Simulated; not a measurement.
The calculation used an electronic-structure code, DFT PBE, scalar-relativistic, plane waves, PAW, and for the lanthanide a 4f-in-core norm-conserving potential. All cells share a 690 eV cutoff and Γ-centred k meshes spaced at most about 0.3 Å⁻¹ (about 0.25 or finer for metals, 2π included). No spin polarisation.

Each guess is relaxed in cell and atoms at zero pressure, on a coarse mesh first where it starts far from rest and then on a converged one. The steps can't lower the symmetry of the start, but it can rise. Energies are static (0 K, no zero-point motion).

Two unrelaxed guesses for Sm4P:

A.

```yaml
crystal:
  lattice:
    - [4.41329, 0.00000, 0.00000]
    - [-2.20665, 3.82202, 0.00000]
    - [0.00000, 0.00000, 7.54051]
  atoms:
    - { symbol: Sm, position: [0.33333, 0.66667, 0.00000] }
    - { symbol: Sm, position: [0.66667, 0.33333, 0.00000] }
    - { symbol: Sm, position: [0.00000, 0.00000, 0.80303] }
    - { symbol: Sm, position: [0.00000, 0.00000, 0.19697] }
    - { symbol: P, position: [0.00000, 0.00000, 0.50000] }
```

B.

```yaml
crystal:
  lattice:
    - [-3.25191, 3.25191, 3.17483]
    - [3.25191, -3.25191, 3.17483]
    - [3.25191, 3.25191, -3.17483]
  atoms:
    - { symbol: Sm, position: [0.50000, 0.82133, 0.32133] }
    - { symbol: Sm, position: [0.50000, 0.17867, 0.67867] }
    - { symbol: Sm, position: [0.82133, 0.50000, 0.32133] }
    - { symbol: Sm, position: [0.17867, 0.50000, 0.67867] }
    - { symbol: P, position: [0.50000, 0.50000, 0.00000] }
```

**Question.** Where do they end, and which end is lower?

**Answer.** B ends lower, by 0.62 eV/atom. A: P6/mmm at 25.4 Å³/atom → P6/mmm at 49.7 Å³/atom; B: I4/mmm at 26.9 Å³/atom → I4/mmm at 35.4 Å³/atom. Counting Sm atoms around P (those within 1.25 times the shortest such distance or 1.15 times the sum of covalent radii, 1.27 where that leaves under three), the end of A has P 2 and the end of B has P 4. End of A. Conventional cell: a = 5.825 Å, c = 8.456 Å. Around Sm on a site of symmetry -6m2 lie 3 Sm at 3.36 Å and 6 Sm at 3.74 Å; Sm on a site of symmetry 6mm has 1 P at 2.59 Å, 1 Sm at 3.28 Å and 6 Sm at 3.74 Å; around P lie 2 Sm at 2.59 Å. End of B. Conventional cell: a = 9.840 Å, c = 3.660 Å. Around Sm lie 1 P at 2.69 Å and 8 Sm at 3.64–3.81 Å; P has 4 Sm at 2.69 Å.

Ends held by symmetry can be saddle points. Neither end is the lowest form computed: that has space group I4/m (No. 87) and lies 0.41 eV/atom below the better end. Some types were kept out of the candidates beforehand, so the set may lack a known form.

The lanthanide is trivalent by construction, without f bands, f moments or other valences.
